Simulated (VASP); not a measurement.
Crystal: TiOs.

```
Ti Os
1.0
     3.64884    0.00000    0.00000
    -1.82442    3.15999    0.00000
     0.00000    0.00000    5.08433
Ti Os
2 2
Direct
  0.00000 0.00000 0.00000
  0.00000 0.00000 0.50000
  0.66667 0.33333 0.75000
  0.33333 0.66667 0.25000
```

The cell was built by a generator and needn't be a form met in nature.

```yaml
Program: VASP 6.6.1
Task: relaxation of cell and atoms
Functional: PBE
Potentials_or_basis: VASP PAW PBE potentials, release 64 (Ti_sv, Os)
Cutoff: 600 eV
k_mesh: 8 × 8 × 5
Occupations: methfessel-paxton, width 0.2 eV
Spin: no spin polarisation
```

At the start: pressure 39.5 GPa; volume 14.66 Å³/atom.

Q: How do energy, volume and symmetry change on relaxing?

A: Over 20 steps the energy falls by 958.7 meV/atom and the volume is 15.23 Å³/atom (+3.9 %); space group P6_3/mmc (No. 194, to 0.05 Å).

Step by step:
```tsv
step	energy change (eV)	largest force (eV/Å)	pressure (GPa)	volume (Å³)
1	0.0000	0.0000	39.45	58.62
2	1.5217	0.0000	-26.55	94.81
3	-1.1935	0.0000	-2.99	70.73
4	-1.2014	0.0000	-1.06	69.87
5	-1.2018	0.0000	-0.55	69.63
6	-1.2941	0.0000	-0.58	69.50
7	-1.5130	0.0000	-0.74	68.67
8	-2.3476	0.0000	-0.18	65.26
9	-2.4014	0.0000	39.98	53.01
10	-3.5739	0.0000	5.69	60.50
11	-3.6287	0.0000	17.33	56.95
12	-3.6724	0.0000	15.55	57.38
13	-3.7034	0.0000	13.01	57.76
14	-3.7087	0.0000	11.18	58.05
15	-3.7351	0.0000	9.87	58.35
16	-3.7941	0.0000	6.20	59.25
17	-3.8346	0.0000	-0.45	61.05
18	-3.8348	0.0000	-0.05	60.95
19	-3.8348	0.0000	-0.06	60.94
20	-3.8348	0.0000	0.00	60.94
```

Final structure:
```
Ti Os
1.0
     2.92753    0.00000    0.00000
    -1.46376    2.53531    0.00000
     0.00000    0.00000    8.20991
Ti Os
2 2
Direct
  0.00000 0.00000 0.00000
  0.00000 0.00000 0.50000
  0.66667 0.33333 0.75000
  0.33333 0.66667 0.25000
```

The PBE cell relaxation behind this (4 atoms in its input) needed 19 min (wall time) on one MPI rank of Intel Xeon Platinum 8488C (Sapphire Rapids). Launch command: `mpirun -np 1 vasp_std > vasp.out`. The host was shared with other jobs.
